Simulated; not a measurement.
Two structures of WS₂ were relaxed with r2SCAN in a plane-wave code, without spin polarisation or spin-orbit coupling; one or both may be hypothetical. The rutile (P4_2/mnm) cell is metallic, which makes its energy uncertain on these meshes, by up to tens of meV an atom. The fluorite (Fm-3m) cell is metallic, which makes its energy uncertain on these meshes, by up to tens of meV an atom.

- rutile (P4_2/mnm): the symmetry is P4_2/mnm (No. 136, tetragonal); conventional cell a = 5.834 Å, c = 3.240 Å, 18.38 Å³ an atom. Around W lie 6 S at 2.37–2.39 Å; around S lie 3 W at 2.37–2.39 Å.
- fluorite (Fm-3m): it is cubic, Fm-3m (No. 225); a = 5.862 Å in the conventional setting, 16.79 Å³ an atom. W has 8 S at 2.54 Å; S has 4 W at 2.54 Å.

The second lies 492 meV an atom above the first.

Question: Which of the two does pressure favour?

Answer: The denser one, fluorite (Fm-3m): its volume is smaller by 18.38 − 16.79 = 1.59 Å³ an atom (8.7 %), so its enthalpy H = E + PV rises more slowly.

Question: Estimate the pressure at which their enthalpies meet, taking both as rigid.

Answer: P ≈ ΔE/ΔV = 492 meV/1.59 Å³ = 309.4 meV/Å³, and 1 meV/Å³ is 0.16022 GPa: P ≈ 49.6 GPa. It is an estimate: the open phase usually compresses more, which shrinks ΔV and raises the pressure, and barriers, vibrations and other phases are left out.

Question: What does the energy difference amount to in temperature?

Answer: ΔE/k_B = 492/0.08617 = 5710 K, or 19.0 times k_B T at 300 K (a scale, not a transition temperature); as a molar quantity, 47.5 kJ per mole of atoms.

Run times: 8 timed runs behind this (inputs of 3 to 6 atoms) took 1.2 to 27 s of wall time each (median 5.2 s), on 2 threads of Intel Xeon 6975P-C (Granite Rapids), where recorded. For example: r2SCAN single point (2 runs), 2.7 to 5.8 s each; r2SCAN relaxation (2 runs), 6.3 to 16 s each. This isn't a like-for-like benchmark. Some hosts were shared with other jobs. The program was a development build.
